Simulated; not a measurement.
Polymorphs of Hf3ZrTe8

All numbers below come from DFT PBE, scalar-relativistic, plane waves, PAW. Settings: cutoff 420 eV, Γ-centred meshes spaced at most about 0.3 Å⁻¹, and about 0.25 Å⁻¹ or finer for metals (2π included), Gaussian smearing. No spin polarisation.

Formation energies are uncorrected and refer to the elements' standard structures at the same level.

All energies are static (0 K, no zero-point motion). Only the structures computed here compete, so a lower one can exist. The k mesh leaves some 4 meV/atom of noise in the energy of each metallic cell. No dispersion correction is applied, so the spacing and binding between layers, chains or molecules are poorly described (P-3m1 at 32.7 Å³/atom, P2/m), and this can change margins and order among such cells. These runs have no spin–orbit coupling, which can matter for Hf and Te. The reference form of Te is held partly by dispersion forces, which this level lacks.

Invented guesses were relaxed alike, and ends that match in structure were merged. ΔE counts from the first row. Coordination counts Te atoms around Hf and Zr (those within 1.25 times the shortest such distance or 1.15 times the sum of covalent radii). The ends were matched against large subsets of the Crystallography Open Database and the Materials Project, so a missing match doesn't prove that a structure is unreported.

```json
{"#": "1", "reached from": "Zr and Hf ordered on cadmium iodide sites", "type and space group": "P-3m1 (No. 164)", "atoms": "12", "Å³/atom": "32.7", "coordination": "Hf 6, Zr 6", "ΔE (meV/atom)": "0", "gap on mesh (eV)": "0.00", "in databases": "no match"}
{"#": "2", "reached from": "Zr and Hf ordered on cadmium iodide sites", "type and space group": "P-3m1 (No. 164)", "atoms": "12", "Å³/atom": "32.7", "coordination": "Hf 6, Zr 6", "ΔE (meV/atom)": "0", "gap on mesh (eV)": "0.00", "in databases": "no match"}
{"#": "3", "reached from": "Zr and Hf ordered on cadmium iodide sites", "type and space group": "P2/m (No. 10)", "atoms": "12", "Å³/atom": "32.7", "coordination": "Hf 6, Zr 6", "ΔE (meV/atom)": "0", "gap on mesh (eV)": "0.00", "in databases": "no match"}
```

The first two are tied within the noise. The first: Space group P-3m1 (No. 164), trigonal, a = 3.977 Å, c = 28.638 Å. Zr is surrounded by 6 Te at 2.92 Å; around Hf on a site of symmetry 3m lie 6 Te at 2.90 Å; Hf on a site of symmetry -3m has 6 Te at 2.90 Å; Te on its first site is surrounded by 3 Hf at 2.90 Å; Te on its second site is surrounded by 3 Hf at 2.90 Å; 2 more sites not described. Its energy over the elements is −0.84 eV/atom. Whether it is stable depends on the other phases of the system, which aren't compared here. An observed structure of this formula, if there is one, may be missing.

Space group P-3m1 (No. 164). a = 3.977 Å, b = 3.977 Å, c = 28.638 Å, α = 90.00°, β = 90.00°, γ = 120.00°
```csv
atom,site,symmetry,x,y,z
Zr,1a,-3m.,0.0000,0.0000,0.0000
Hf,2c,3m.,0.0000,0.0000,0.2486
Hf,1b,-3m.,0.0000,0.0000,0.5000
Te,2d,3m.,0.6667,0.3333,0.1868
Te,2d,3m.,0.6667,0.3333,0.4381
Te,2d,3m.,0.6667,0.3333,0.6895
Te,2d,3m.,0.6667,0.3333,0.9371
```

The second: Space group P-3m1 (No. 164), trigonal, a = 7.949 Å, c = 7.169 Å. Zr has 6 Te at 2.92 Å; Hf is surrounded by 6 Te at 2.90 Å; around Te on a site of symmetry m lie 2 Hf at 2.90 Å and 1 Zr at 2.92 Å; Te on a site of symmetry 3m is surrounded by 3 Hf at 2.90 Å. Counting Te atoms around Hf and Zr, the first and the second both have Hf 6, Zr 6. Shaken at random and relaxed again, row 3 came back. Cells without such a test can be saddle points.
